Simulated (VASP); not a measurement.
VASP inputs for MgTe (strained rocksalt)

INCAR

```
LELF = .TRUE.
SIGMA = 0.02
GGA = PE
LREAL = .FALSE.
LCHARG = .TRUE.
PREC = Accurate
EDIFF = 1E-7
ISMEAR = -1
ISIF = 2
IBRION = -1
LWAVE = .FALSE.
ENCUT = 520
NSW = 0
NBANDS = 11
LASPH = .TRUE.
NELM = 120
```

KPOINTS

```
KPOINTS created by Atomic Simulation Environment
0
Gamma
8 8 8
0 0 0
```

KPOINTS_OPT

```
special points
7
Reciprocal
0.0000000000 0.0000000000 0.0000000000 1
0.5000000000 0.0000000000 0.5000000000 1
0.6250000000 0.2500000000 0.6250000000 1
0.3750000000 0.3750000000 0.7500000000 1
0.5000000000 0.5000000000 0.5000000000 1
0.5000000000 0.2500000000 0.7500000000 1
0.5000000000 0.5000000000 0.0000000000 1
```

POSCAR

```
Mg Te
 1.0000000000000000
     0.0000000000000000    3.0200353429000000    2.9497061547999999
     3.0200353429000000    0.0000000000000000    2.9497061547999999
     3.0200353429000000    3.0200353429000000    0.0000000000000000
 Mg  Te
   1   1
Cartesian
  0.0000000000000000  0.0000000000000000  0.0000000000000000
  3.0200353428999995  3.0200353428999995  2.9497061547999999
```

VASP ran with the recommended PBE PAW datasets (8 valence electrons in the cell).

Estimate the main results of this run.

gap between bands v and c 0.30 eV; least direct gap 1.99 eV; pressure -0.4 GPa.

Band v is the last that the valence electrons fill when counted band by band, and c is the next. Levels in eV from the top of v:

```
point    v−1      v     c   c+1
    Γ   0.00   0.00  1.99  5.91
    X  -1.88  -1.66  0.42  3.15
    K  -3.31  -1.51  1.57  5.06
    L  -0.57  -0.50  3.11  4.30
    W  -3.19  -2.66  3.05  5.12
```

The PBE single point behind this (2 atoms in its input) took 25 s on one MPI rank of Intel Xeon Platinum 8488C. Launch command: `mpirun -np 1 vasp_std`. The host was shared with other jobs.
